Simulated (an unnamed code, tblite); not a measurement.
## A script for Ca₂TeS (GFN1-xTB)

These are simulated results from tblite 0.8.0, not measurements. The cell was built from a prototype and was relaxed with r2SCAN in plane waves (unnamed code). It may be hypothetical. All runs are without spin polarisation.

It is tetragonal, P4/mmm (No. 123); conventional cell a = 4.297 Å, c = 6.077 Å, 28.06 Å³ an atom. S has 6 Ca at 3.04 Å; Ca has 2 S at 3.04 Å and 4 Te at 3.04 Å; Te has 6 Ca at 3.04 Å; Ca has 2 Te at 3.04 Å and 4 S at 3.04 Å.

tblite solves periodic systems at the zone centre alone, so the script builds a cluster of 2×2×2 conventional cells (32 atoms), which folds in a coarse mesh of k points.

The script, run.py:

```python
import json
from ase import Atoms
from ase.build import make_supercell
from ase.units import Bohr, GPa, Hartree
from tblite.interface import Calculator

atoms = Atoms(['S', 'Ca', 'Te', 'Ca'],
              cell=[[4.297338, 0.0, 0.0], [0.0, 4.297338, 0.0], [0.0, 0.0, 6.076931]],
              scaled_positions=[[0.0, -0.0, 0.0], [-0.0, 0.0, 0.5], [0.5, 0.5, 0.5], [0.5, 0.5, 0.0]],
              pbc=True)
cluster = make_supercell(atoms, [[2, 0, 0], [0, 2, 0], [0, 0, 2]])
calc = Calculator('GFN1-xTB', cluster.numbers, cluster.positions / Bohr, lattice=cluster.cell[:] / Bohr, periodic=cluster.pbc)
calc.set('temperature', 0.02 / Hartree)
calc.set('max-iter', 150)
res = calc.singlepoint()
levels = res.get('orbital-energies') * Hartree
nv = round(res.get('orbital-occupations').sum() / 2)
cells = len(cluster) // len(atoms)
out = {'energy_per_cell': res.get('energy') * Hartree / cells, 'homo': levels[nv - 1], 'lumo': levels[nv],
       'stress': (-res.get('virial') * Hartree / cluster.get_volume() / GPa).tolist(), 'charges': res.get('charges')[:len(atoms)].tolist(), 'electrons': 2 * nv / cells}
json.dump(out, open('results.json', 'w'))
for key, value in out.items():
    print(key, value)
```

Command: `python run.py`.

The log:

```
------------------------------------------------------------
  cycle        total energy    energy error   density error
------------------------------------------------------------
      1     -61.81026260890  -6.1687554E+01   8.7978596E-01
      2      39.23635463397   1.0104662E+02   2.1631641E+00
      3     -71.26486898075  -1.1050122E+02   3.4000715E-01
      4     -61.48913566498   9.7757333E+00   6.3000832E-01
      5     -68.53721533136  -7.0480797E+00   3.6279982E-01
      6     -71.35816937391  -2.8209540E+00   4.7476100E-02
      7     -71.36671684527  -8.5474714E-03   2.0486076E-02
      8     -71.36600376044   7.1308483E-04   1.1518750E-02
      9     -71.36733472186  -1.3309614E-03   8.1054723E-03
     10     -71.36711069564   2.2402623E-04   6.2991911E-03
     11     -71.36774972365  -6.3902801E-04   3.5396195E-03
     12     -71.36782293288  -7.3209229E-05   2.3983558E-03
     13     -71.36784513444  -2.2201564E-05   2.0372891E-03
     14     -71.36788053368  -3.5399239E-05   1.2772181E-03
     15     -71.36790112431  -2.0590635E-05   4.6837201E-04
     16     -71.36790328139  -2.1570740E-06   2.9731145E-04
     17     -71.36790446478  -1.1833929E-06   1.5918546E-04
     18     -71.36790493040  -4.6561649E-07   5.7999747E-05
     19     -71.36790499309  -6.2690390E-08   1.4921392E-05
------------------------------------------------------------

energy_per_cell -242.75245156466124
homo -13.718328657149419
lumo -13.718328657145761
stress [[-2.688540273251662, 9.031358951551132e-06, -1.2507605808202046e-05], [9.03135895159835e-06, -2.6885402732788517, -1.2507604954757044e-05], [-1.2507605808190297e-05, -1.2507604954860824e-05, -10.007723477921896]]
charges [-0.16378629207018494, 0.08049878264473076, 0.08133316719560851, 0.0019678427711128377]
electrons 16.0
```

The cycle table is in hartree for the whole cluster, and the lines after it are in eV (the energy for one cell). The printed stress is in GPa and positive in compression, and the pressure is its mean diagonal.

GFN1-xTB gives no gap at the points read. On the same cell, plane-wave PBE (unnamed code, 6×6×4 k points and the special points) gives a gap of 1.78 eV and r2SCAN a gap of 2.20 eV; on shared hosts these took about 5.5 and 13 core-seconds on the 4-atom cell. Spin-orbit coupling, left out in all these runs, can cut or reorder the gap by tenths of an eV, up to about 1 eV with Pb or Bi. This method closes a gap that PBE finds, a failure in kind.

The same script was run on cells scaled at fixed shape and fractional coordinates:

| volume (Å³/atom) | energy (meV/atom) | pressure (GPa, positive in compression) | gap (eV) |
| --- | --- | --- | --- |
| 24.69 | -49.3 | 1.35 | 0.00 |
| 26.37 | -41.4 | -2.56 | 0.00 |
| 28.06 | 0.0 | -5.13 | 0.00 |
| 29.74 | 63.5 | -6.83 | 0.00 |
| 31.42 | 141.7 | -7.96 | 0.00 |

A Birch-Murnaghan fit puts the minimum at 25.19 Å³/atom, 10.2 % below the given cell, with a bulk modulus of 62.4 GPa at fixed shape.

xTB was fitted mostly to molecules, and a small cluster samples few k points, so gaps, pressures and kinks along a curve can be far from a solid's.

No spin-orbit coupling is included; it can move band edges with weight on the heavy atoms by tenths of an eV.
